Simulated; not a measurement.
Computed with DFT PBE, scalar-relativistic, plane waves, PAW. All cells share a 420 eV cutoff and Γ-centred k meshes spaced at most about 0.3 Å⁻¹ (about 0.25 or finer for metals, 2π included). No spin polarisation.

Each guess is relaxed in cell and atoms at zero pressure, on a coarse mesh first where it starts far from rest and then on a converged one. The steps can't lower the symmetry of the start, but it can rise. Energies are static (0 K, no zero-point motion).

Two unrelaxed guesses for Yb₄BPd₂:

Guess 1.

Space group I4/mmm (No. 139). a = 6.593 Å, b = 6.593 Å, c = 5.755 Å, α = 90.00°, β = 90.00°, γ = 90.00°
| atom | site | symmetry | x | y | z |
| --- | --- | --- | --- | --- | --- |
| Yb | 8j | m2m. | 0.5000 | 0.2738 | 0.0000 |
| B | 2a | 4/mmm | 0.0000 | 0.0000 | 0.0000 |
| Pd | 4d | -4m2 | 0.0000 | 0.5000 | 0.2500 |

Guess 2.

Space group P-4m2 (No. 115). a = 3.927 Å, b = 3.927 Å, c = 8.506 Å, α = 90.00°, β = 90.00°, γ = 90.00°
| atom | site | symmetry | x | y | z |
| --- | --- | --- | --- | --- | --- |
| Yb | 2g | 2mm. | 0.0000 | 0.5000 | 0.8760 |
| Yb | 1c | -4m2 | 0.5000 | 0.5000 | 0.5000 |
| Yb | 1d | -4m2 | 0.0000 | 0.0000 | 0.5000 |
| B | 1b | -4m2 | 0.5000 | 0.5000 | 0.0000 |
| Pd | 2g | 2mm. | 0.0000 | 0.5000 | 0.2384 |

Question: Which guess leads to the lower structure, and by how much?

Answer: Guess 2 ends lower, by 0.66 eV/atom. Guess 1: I4/mmm at 17.9 Å³/atom → I4/mmm at 32.6 Å³/atom; Guess 2: P-4m2 at 18.7 Å³/atom → P-4m2 at 22.6 Å³/atom. Counting Pd or Yb atoms around B (for each partner element, those within 1.25 times its shortest distance or 1.15 times the sum of covalent radii, where it is the nearest in units of that sum or under 1.3; the shortest distance is added where it exceeds 1.18 times the sum of covalent radii), the end of guess 1 has B 8 from 3.3 Å and the end of guess 2 has B 4. End of guess 1. Conventional cell: a = 9.776 Å, c = 4.771 Å. Yb is surrounded by 2 Pd at 2.83 Å, 2 Yb at 3.29 Å and 2 B at 3.33 Å; B has 8 Yb at 3.33 Å; Pd has 2 Pd at 2.39 Å and 4 Yb at 2.83 Å. End of guess 2. Conventional cell: a = 4.641 Å, c = 7.341 Å. Around Yb on a site of symmetry 2mm lie 2 B at 2.53 Å, 1 Pd at 2.82 Å, 4 Pd at 3.38 Å, 4 Yb at 3.53 Å and 4 Yb at 3.85 Å; B is surrounded by 4 Yb at 2.53 Å, 4 Pd at 2.94 Å and 2 Yb at 3.67 Å; Pd has 5 Yb at 2.82–2.97 Å, 2 B at 2.94 Å and 4 Yb at 3.38 Å; 2 more sites not described.

Ends held by symmetry can be saddle points. The 4f shell of Yb is treated without a Hubbard U.
